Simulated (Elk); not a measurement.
**Ga (fcc type) with the speed of light scaled**

```xyz
1
Lattice="0.0000 2.1179 2.1179 2.1179 0.0000 2.1179 2.1179 2.1179 0.0000" Properties=species:S:1:pos:R:3 pbc="T T T"
Ga    0.0000    0.0000    0.0000
```

This is a prototype cell at a chosen volume, and whether it is the ground state is a separate question.

All numbers are LDA results (scalar-relativistic) from Elk 11.2.3 (with local patches), with a Γ-centred 18×18×18 k mesh, Fermi–Dirac smearing of 0.082 eV, R·Kmax = 7.5, lmax = 8, sphere radii Ga 2.60 bohr, no spin polarisation. Methods: all-electron APW+lo with Dirac cores.

Elk's basis wasn't converged run by run.

The speed of light is multiplied by the factor in the first column at a fixed cell: 100 is the non-relativistic limit, and factors under 1 make relativity stronger than in nature. Core levels are depths below the Fermi level (valence top where gapped). The bcc partner has the same volume and radius and a 16×16×16 mesh; energies are extrapolated to zero smearing.

```tsv
c/c0	Ga 3s (eV)	Ga 3p splitting (eV)	E(fcc) − E(bcc) (meV/atom)	sphere electrons − Z, Ga
0.75	146.7	6.67	-14.3	-1.020
1	142.8	3.64	?	-1.039
5	138.3	0.14	-24.2	?
100	138.1	0.00	-24.4	-1.063
```

(1) Fill in "E(fcc) − E(bcc) (meV/atom)" for the row "1".

(2) Give the missing entry: row "5", column "sphere electrons − Z, Ga".

(3) One more run gave Ga 3s (eV) = 144.0, Ga 3p splitting (eV) = 4.53, E(fcc) − E(bcc) (meV/atom) = -18.1, sphere electrons − Z, Ga = -1.033. By which factor was the speed of light scaled?

(4) How does the Ga 3p splitting scale with c?

Answers

(1) -19.4.

(2) -1.062.

(3) 0.9. The s level of the table deepens steadily as c falls, which places it among the rows.

(4) From c/c0 = 0.75 to 5 it falls from 6.67 to 0.14 eV, a power of c^-2.03. First-order theory gives c^−2, which holds well here.

Cost: 10 timed runs behind this needed 20 to 34 s of wall time each (median 27 s), on one thread of Arm Neoverse N1. Launch command: `OMP_NUM_THREADS=1 elk`. The hosts were shared, so the times are rough.
